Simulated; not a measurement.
Relaxed sheet of GeCCl2 (a trial structure of the chair type):

```
CELL_PARAMETERS angstrom
3.37879 0.00000 0.00000
-1.68940 2.92612 0.00000
0.00000 0.00000 33.10667
ATOMIC_POSITIONS crystal
C 0.33333 0.66667 0.49165
Ge 0.66667 0.33333 0.47330
Cl 0.33333 0.66667 0.54629
Cl 0.66667 0.33333 0.40862
```

These are results of DFT PBE+D3(BJ), scalar-relativistic, plane waves, PAW, not measurements. Plane waves to 420 eV, a k mesh through Γ of 9×9×1 on the computed 4-atom cell and Gaussian smearing (0.02 eV); no spin polarisation. No periodic images along c.

Atoms relax at each strain; stress is positive in compression. Unstrained: gap 1.72 eV, thickness 4.558 Å.

Question: Which strain in the plane gives ΔE (meV/cell) = 30.4, σxx (N/m) = -2.33, σyy (N/m) = -2.33?

Answer: Biaxial strain of +2 %. Stress that grows in proportion gives ΔE = ½σεA, with A = 9.89 Å² unstrained and both stresses added, so ε is about +2.1 %; negative stress means stretching. The gap is then 1.34 eV.

An odd mesh misses points on the zone edge, so a gap read on it can be too wide. Gaps are read on the k points sampled, so a band crossing between them can be missed.

Wall-clock times with 4 atoms in the input, where recorded: PBE+D3(BJ) cell relaxation, 20 s; PBE+D3(BJ) relaxation (5 runs), 38 to 48 s each. They ran on one thread (processor not recorded). Each time covers all that its run computed. The program was a development build.
